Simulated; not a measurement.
All numbers below come from an electronic-structure code, DFT PBE, scalar-relativistic, plane waves, PAW. All cells share a 420 eV cutoff and Γ-centred k meshes spaced at most about 0.3 Å⁻¹ (about 0.25 or finer for metals, 2π included). No spin polarisation.

These are static total energies at zero pressure.

Problem. Order these relaxed structures of Nb2MoN3 by energy, lowest first, with the energy over the lowest of them.
A.

```
CELL_PARAMETERS angstrom
2.91574 0.00000 0.00000
-1.45787 2.52510 0.00000
0.00000 0.00000 17.26204
ATOMIC_POSITIONS crystal
Nb 0.33333 0.66667 0.41774
Nb 0.66667 0.33333 0.58226
Nb 0.33333 0.66667 0.08226
Nb 0.66667 0.33333 0.91774
Mo 0.33333 0.66667 0.25000
Mo 0.66667 0.33333 0.75000
N 0.00000 0.00000 0.50000
N 0.66667 0.33333 0.32809
N 0.66667 0.33333 0.17191
N 0.00000 0.00000 0.00000
N 0.33333 0.66667 0.67191
N 0.33333 0.66667 0.82809
```

B.

```
CELL_PARAMETERS angstrom
2.93910 0.00000 0.00000
-1.46955 2.54534 0.00000
0.00000 0.00000 8.57493
ATOMIC_POSITIONS crystal
Nb 0.00000 0.00000 0.66862
Nb 0.00000 0.00000 0.33138
Mo 0.00000 0.00000 0.00000
N 0.33333 0.66667 0.83751
N 0.33333 0.66667 0.16249
N 0.33333 0.66667 0.50000
```

C.

```
CELL_PARAMETERS angstrom
5.08345 0.00000 0.00000
-2.54173 4.40240 0.00000
0.00000 0.00000 2.86223
ATOMIC_POSITIONS crystal
Nb 0.33333 0.66667 0.00000
Nb 0.66667 0.33333 0.00000
Mo 0.00000 0.00000 0.00000
N 0.33241 0.00000 0.50000
N 0.66759 0.66759 0.50000
N 0.00000 0.33241 0.50000
```

Solution. C (0 meV/atom), B (28 meV/atom), A (110 meV/atom). Forms: C P-62m; B P-6m2; A P6_3/mmc. Counting N atoms around Mo and Nb (those within 1.25 times the shortest such distance or 1.15 times the sum of covalent radii, 1.27 where that leaves under three): C has Nb 6, Mo 6; B has Nb 6, Mo 6; A has Nb 6, Mo 6. All come from invented guesses.

For metals, differences of a few meV/atom aren't resolved. Cells relaxed within their symmetry can be saddle points. Some structure types and database cells were kept out of the candidates from the start, so a known form may be missing.
